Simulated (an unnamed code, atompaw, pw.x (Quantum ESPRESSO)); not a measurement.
**Si (Z = 14): does the PAW (atompaw) potential hold in the solid?**

| Property | Result |
| --- | --- |
| Element | Si (Z = 14) |
| Generator | atompaw 4.2.0.5 |
| Type | PAW |
| Functional | PBE |
| Relativity | scalar-relativistic |
| Frozen core | [Ne] |
| Valence charge | 4 |
| Reference configuration | 3s1.75 3p2.25 |
| Partial waves | 3s (bound): rc 2.35 bohr; 3s channel at 2.5 Ry: rc 2.35 bohr; 3p (bound): rc 2.35 bohr; 3p channel at 0.3 Ry: rc 2.35 bohr |
| Local potential | ultrasoft scheme with l = 2 at 0 Ry, radius 1.85 bohr |
| Core correction | smooth core density matched at 2.20 bohr |
| Augmentation charge | sinc compensation charge, radius 1.95 bohr; PAW radius 2.35 bohr; waves and projectors: custom polynom vanderbiltortho |

Atomic tests: cutoffs needed: 6 Ry and 10 Ry (the cutoffs (Ry, on a coarse ladder) from which the occupation-weighted sum of valence levels, in a spherical-Bessel basis at the reference potential, stays within 10 and 1 mRy of its value at 400 Ry); ghost test: no extra level below or beside the all-electron valence levels (s, p, d, f tested) (spherical-Bessel basis up to 400 Ry, 20 bohr box); lowest eigenvalue of the overlap operator: 0.07 (s channel).

Crystal test: bcc Si in pw.x 7.5, no spin, 15³ k-points, Fermi–Dirac smearing 0.01 Ry, cutoffs 40/400 Ry. The reference is all-electron LAPW (unnamed code) with the same functional, mesh and smearing; V0 and B0 come from Birch–Murnaghan fits to the pressures at five volumes. Errors are pseudo minus all-electron; Δ is the rms difference of the E(V) curves that follow from these fits, minima aligned, over ±6 % about the mean V0. Mesh and smearing are coarse, so the numbers serve the comparison and aren't converged zero-temperature values; the lattice is a test structure that the element need not adopt.

All-electron: a0 = 3.083 Å (V0 = 14.65 Å³/atom), B0 = 93.0 GPa.

Problem. How far does the potential miss the all-electron equation of state?

Solution. mean pressure error (GPa): -0.85; a0 (Å): 3.073; a0 error (%): -0.30; B0 error (%): +0.7; Δ (meV/atom): 2.7.

| V (Å³/atom) | P all-electron (GPa) | P pseudo (GPa) |
| --- | --- | --- |
| 13.863 | 5.77 | 4.76 |
| 14.228 | 2.88 | 1.96 |
| 14.593 | 0.35 | -0.49 |
| 14.958 | -1.86 | -2.63 |
| 15.323 | -3.80 | -4.50 |

Problem. At the middle volume, how do free energy and pressure move when the wave cutoff is lowered (ecutrho held at 400 Ry)?

Solution.

```json
{"cutoff (Ry)": "18", "shift of F (meV/atom)": "+5.5", "shift of P (GPa)": "-0.08"}
{"cutoff (Ry)": "24", "shift of F (meV/atom)": "+0.6", "shift of P (GPa)": "-0.02"}
{"cutoff (Ry)": "32", "shift of F (meV/atom)": "+0.0", "shift of P (GPa)": "+0.00"}
```

The run at the middle volume (120 k-points, 8 iterations) took about 7.3 s on one core of a shared host (Intel(R) Xeon(R) Platinum 8488C, 192 threads, 744 GiB, load 77).
